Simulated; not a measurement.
Fluorite BeBr2, relaxed with r2SCAN: the symmetry is Fm-3m (No. 225, cubic); a = 6.477 Å in the conventional setting, 22.64 Å³ an atom. Be is surrounded by 8 Br at 2.80 Å; Br is surrounded by 4 Be at 2.80 Å. It was then strained (isotropic on every length). Unstrained, HSE06 gives 1.079 eV (X → Γ, 6×6×6 mesh), and the band edges keep their places in every row. Stress is positive in compression. Note: simulated data, non-magnetic, for a generated structure that need not be the stable one.

```csv
strain (%),ln(V/V₀),"ΔE_g, HSE06 (eV)","Δpressure, r2SCAN (GPa)"
-3.0,-0.0914,+0.239,+5.69
+1.6,+0.0476,-0.114,-2.18
+3.0,+0.0887,-0.208,-3.70
```

Q: Fit ΔE_g = a x + b x² to these rows by least squares, with x = ln(V/V₀).

A: The normal equations take Σx² = 1.849e-02, Σx³ = 4.216e-05, Σx⁴ = 1.368e-04, ΣxΔE = -4.572e-02 and Σx²ΔE = 1.018e-04, and give a = -2.48 eV, b = +1.5 eV; the largest residual is 0.000 eV. a is the volume deformation potential of this gap.

Q: Fit the change of pressure in the same way.

A: Δpressure = -51.8 x + (115) x² GPa. So B₀ = 51.8 GPa and B′ ≈ 2 × 115/51.8 = 4.4; two terms over so wide a range bias B₀ by a few per cent and B′ by more; the gap's pressure coefficient at zero is −a/B₀ = +48 meV/GPa, with HSE06's a and r2SCAN's B₀.

Q: Predict the withheld row at -2.72 % (x = -0.0827).

A: ΔE_g ≈ -2.48 × (-0.0827) + (1.5) × (-0.0827)² = +0.215 eV, and Δpressure ≈ +5.07 GPa. The runs give +0.215 eV and +5.05 GPa, off by 0.000 eV and -0.02 GPa.

Spin-orbit coupling is left out.

The meshes of the hybrids are coarse, so their gaps aren't converged to the digits shown.

Wall times with 3 atoms in the input: r2SCAN single point (5 runs), 1.6 to 5.7 s each; HSE06 single point (5 runs), 25 s to 2.1 min each. They ran on 2 to 4 threads of Arm Neoverse N1 (where recorded). Launch command of the longest: `dft run input.yaml --threads 2 --pin off --max-ram 2211MiB --backend cpu --events-out ev --progress --plain --runs-dir out`. Each time covers all that its run computed. Some hosts were shared, and the program was a development build.
